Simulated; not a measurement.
All numbers below come from DFT PBE, scalar-relativistic, plane waves, PAW. Settings: cutoff 420 eV, Γ-centred meshes spaced at most about 0.3 Å⁻¹, and about 0.25 Å⁻¹ or finer for metals (2π included), Gaussian smearing. No spin polarisation in the final relaxations.

These are static total energies at zero pressure.

Two relaxed structures of Cs₃LaF₂:

1.

```
Cs La F
1.0
     8.46424    0.00000    0.00000
    -4.23212    7.33025    0.00000
     0.00000    0.00000    3.72316
Cs La F
3 1 2
Direct
  0.50000 0.00000 0.50000
  0.00000 0.50000 0.50000
  0.50000 0.50000 0.50000
  0.00000 0.00000 0.00000
  0.33333 0.66667 0.00000
  0.66667 0.33333 0.00000
```

2.

```
Cs La F
1.0
     3.83878    0.00000    0.00000
     0.00000    3.83878    0.00000
     0.00000    0.00000   16.02840
Cs La F
3 1 2
Cartesian
  0.0000 0.0000 10.3424
  0.0000 0.0000 6.5991
  1.9194 1.9194 14.3329
  1.9194 1.9194 2.6760
  0.0000 0.0000 13.1290
  1.9194 1.9194 9.0200
```

Question: Which form is favoured at zero pressure, and by what margin per atom?

Answer: Cell 2 is lower, by 85 meV/atom. Cell 1 has space group P6/mmm (No. 191), 38.5 Å³/atom and no gap on its mesh; cell 2 has space group P4mm (No. 99), 39.4 Å³/atom and no gap. Counting F atoms around Cs and La (those within 1.25 times the shortest such distance or 1.15 times the sum of covalent radii, 1.27 where that leaves under three; a plus sign parts nearer from farther groups; the shortest distance is added where it exceeds 1.18 times the sum of covalent radii; a slash parts the counts of unlike sites), cell 1 has Cs 4, La 6 from 4.9 Å and cell 2 has Cs 4/4 from 3.6 Å/5, La 5+4 from 6.2 Å. In cell 1, around Cs lie 4 F at 3.07 Å, 2 Cs at 3.72 Å, 4 Cs at 4.23 Å and 4 La at 4.62 Å; La has 2 La at 3.72 Å and 12 Cs at 4.62 Å; F has 6 Cs at 3.07 Å and 2 F at 3.72 Å. In cell 2, Cs on its first site has 1 F at 2.79 Å, 4 F at 3.02 Å, 5 Cs at 3.74–3.84 Å, 4 F at 4.74 Å, 4 Cs at 4.83 Å and 8 Cs at 5.36–5.43 Å; La is surrounded by 4 La at 3.84 Å, 1 Cs at 4.37 Å and 4 Cs at 4.77 Å; F on its first site has 1 Cs at 2.79 Å and 4 Cs at 2.97 Å; 3 more sites not described. Both come from invented guesses.

A magnetic state wasn't ruled out in cells without spin, among them P6/mmm, P4mm. Cells relaxed within their symmetry can be saddle points.

Of two of the runs behind this (PBE cell relaxation; inputs of 6 atoms), the shorter needed 59 s of wall time and the longer 3 min, on one thread of Intel Xeon Platinum 8223CL (Skylake/Cascade Lake). Launch command: `dft run input.yaml --threads 1 --pin off --max-ram 2560MiB --backend cpu --events-out ev --progress --plain --runs-dir out`. The hosts were shared with other jobs. The program was a development build.
